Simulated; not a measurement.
The elements of this relaxed trial crystal are hidden behind letters.

```
lattice vectors (Å)
   3.8767    0.0000    0.0000
  -1.9384    3.3573    0.0000
   0.0000    0.0000   19.0321
fractional positions
X 0.3333 0.6667 0.1666
Z 0.0000 0.0000 0.9959
Z 0.0000 0.0000 0.5021
Z 0.6667 0.3333 0.6668
Z 0.6667 0.3333 0.3377
Z 0.3333 0.6667 0.8312
Q 0.0000 0.0000 0.1197
Q 0.0000 0.0000 0.6263
Q 0.3333 0.6667 0.2964
Q 0.6667 0.3333 0.7907
Q 0.6667 0.3333 0.4614
Q 0.3333 0.6667 0.9551
```

These are results of an electronic-structure code, DFT PBE, scalar-relativistic, plane waves, PAW, not measurements. Settings of the last relaxation (12-atom cell): 420 eV, 12×12×2 k points, Gaussian smearing of 0.02 eV, no spin polarisation.

```
Space group                                 : P3m1 (No. 156)
Conventional cell                           : a = 3.877 Å, c = 19.032 Å
Volume per atom                             : 20.64 Å³
Density                                     : 3.64 g/cm³
Formation energy                            : −0.917 eV/atom
Gap on the 12×12×2 mesh of the 12-atom cell : 2.11 eV
```

Energies are uncorrected and count from the elements' standard states at the same level.

Task: X is an s-block element of period 3, Z is a d-block element of period 4 and Q is a p-block element of period 3. Which elements are they?

Result: X = Mg, Z = Zn, Q = S, so the formula is MgZn5S6. Density times volume gives a mean mass of 3.64 × 20.64/1.6605 = 45.2 u per atom, and this set has 45.3 u. Around Mg lie 4 S at 2.41–2.47 Å; around Zn on its first site lie 4 S at 2.36–2.37 Å; around S on its first site lie 1 Zn at 2.36 Å and 3 Mg at 2.41 Å; 9 more sites not described. Other sets within the hints have nearly the same mass, so mass alone doesn't settle it; this one was computed.

Kohn–Sham gaps at this level usually fall short of measured ones. A later test with randomly moved atoms came back to the same energy, though modes that don't fit the test's cell weren't probed.

Wall times with 12 atoms in the input, where recorded: PBE single point, 3.1 s; PBE cell relaxation (2 runs), 15 to 47 s each. They ran on 4 threads of Intel Xeon Platinum 8259CL (Skylake/Cascade Lake). Launch command: `dft run input.yaml --threads 4 --pin off --max-ram 8192MiB --backend cpu --events-out ev --progress --plain --runs-dir out`. The times give a sense of scale, and aren't a controlled comparison. The hosts were shared, and the program was a development build.
